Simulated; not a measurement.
Method: DFT PBE, scalar-relativistic, plane waves, PAW. Settings of the last relaxation (5-atom cell): 420 eV, 8×8×6 k points, Gaussian smearing of 0.01 eV, collinear spin.

Formation energies are uncorrected and refer to the elements' standard structures at the same level (Cl₂ as a molecule).

Question: Find a candidate tetragonal narrow-gap semiconductor made of Cl and W, with a gap near 0.2 eV, a formation energy near −0.43 eV/atom, about 26 Å³ per atom and a net moment near 0.4 μB per atom, in a cell of 5 atoms.

Answer: WCl4, space group P4/mmm (No. 123). W has 8 Cl at 2.57 Å; Cl has 2 W at 2.57 Å and 5 Cl at 2.90–3.00 Å.

```cif
data_structure
_symmetry_space_group_name_H-M 'P4/mmm'
_symmetry_Int_Tables_number 123
_cell_length_a 4.2457
_cell_length_b 4.2457
_cell_length_c 7.3094
_cell_angle_alpha 90.000
_cell_angle_beta 90.000
_cell_angle_gamma 90.000
_cell_volume 131.76
loop_
_atom_site_label
_atom_site_type_symbol
_atom_site_symmetry_multiplicity
_atom_site_Wyckoff_symbol
_atom_site_fract_x
_atom_site_fract_y
_atom_site_fract_z
_atom_site_occupancy
W1 W 1 a 0.00000 0.00000 0.00000 1
Cl1 Cl 4 i 0.50000 0.00000 0.19854 1
```

| Item | Value |
| --- | --- |
| Volume per atom | 26.4 Å³ |
| Density | 4.1 g/cm³ |
| Energy over the elements | −0.426 eV/atom |
| Gap on the 8×8×6 mesh of the 5-atom cell | 0.21 eV |
| Net moment per atom | 0.40 μB |
| Moment by site | W 1.4 μB |

It was reached by relaxing an invented guess, and it needn't be the stable form of this composition. Other answers may fit too; this one was computed.

Weakly bound directions are ill-defined at this level, which has no dispersion term. These runs have no spin–orbit coupling, which can matter for W. Kohn–Sham gaps at this level usually fall short of measured ones. The magnetic state reached may not be the lowest. Small gaps are read on the mesh alone, and bands can cross between its points. A structure relaxed within its symmetry needn't be a true minimum. Site moments count only spheres around the atoms; the net moment includes the space between them.

Wall times with 5 atoms in the input, where recorded: PBE single point, 8.3 s; PBE cell relaxation (2 runs), 60 s to 3.1 min each. They ran on one thread of Arm Neoverse V2. Launch command: `dft run input.yaml --threads 1 --pin off --max-ram 2048MiB --backend cpu --events-out ev --progress --plain --runs-dir out`. This isn't a like-for-like benchmark. The hosts were shared, so the times are rough. The program was a development build.
